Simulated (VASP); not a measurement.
PtS:

```
Pt S
1.0
     0.00000    2.89541    2.89541
     2.89541    0.00000    2.89541
     2.89541    2.89541    0.00000
Pt S
1 1
Direct
  0.00000 0.00000 0.00000
  0.25000 0.25000 0.25000
```

The cell comes from a database or a generator and needn't be the stable form of this composition.

Base run:

* Program: VASP 6.6.1
* Functional: r2SCAN
* Potentials or basis: VASP PAW PBE potentials, release 64 (Pt, S)
* Cutoff: 520 eV
* k mesh: 6 × 6 × 6
* Occupations: gaussian, width 0.05 eV
* Spin: collinear spin, ferromagnetic start
* Starting moments: [0.5, 0.0] μB

Its results: band gap on the k mesh none (metal or under the smearing width); pressure -16.3 GPa; net moment 0.00 μB per cell.

**Question.** The run is repeated on the same cell with these changes: hubbard terms from none to Pt d U = 8 eV. What comes out?

**Answer.** Band gap on the k mesh none (metal or under the smearing width); pressure -18.8 GPa; net moment 0.37 μB per cell; site moments Pt +0.24; S +0.10 μB.

Caveats: so large a pressure means that the cell lies far from this level's equilibrium, or that cutoff or potentials fall short (some runs); the potentials were made for another functional, which shifts forces and pressure (some runs); the PAW data sets were made with another functional, which shifts forces and pressure a little (some runs).

Wall times with 2 atoms in the input: r2SCAN single point, 81 s; r2SCAN+U single point, 2 min. They ran on one MPI rank of Intel Xeon Platinum 8559C (Emerald Rapids). Launch command: `mpirun -np 1 vasp_std > vasp.out`. This isn't a like-for-like benchmark. The hosts were shared with other jobs, which can slow a run.
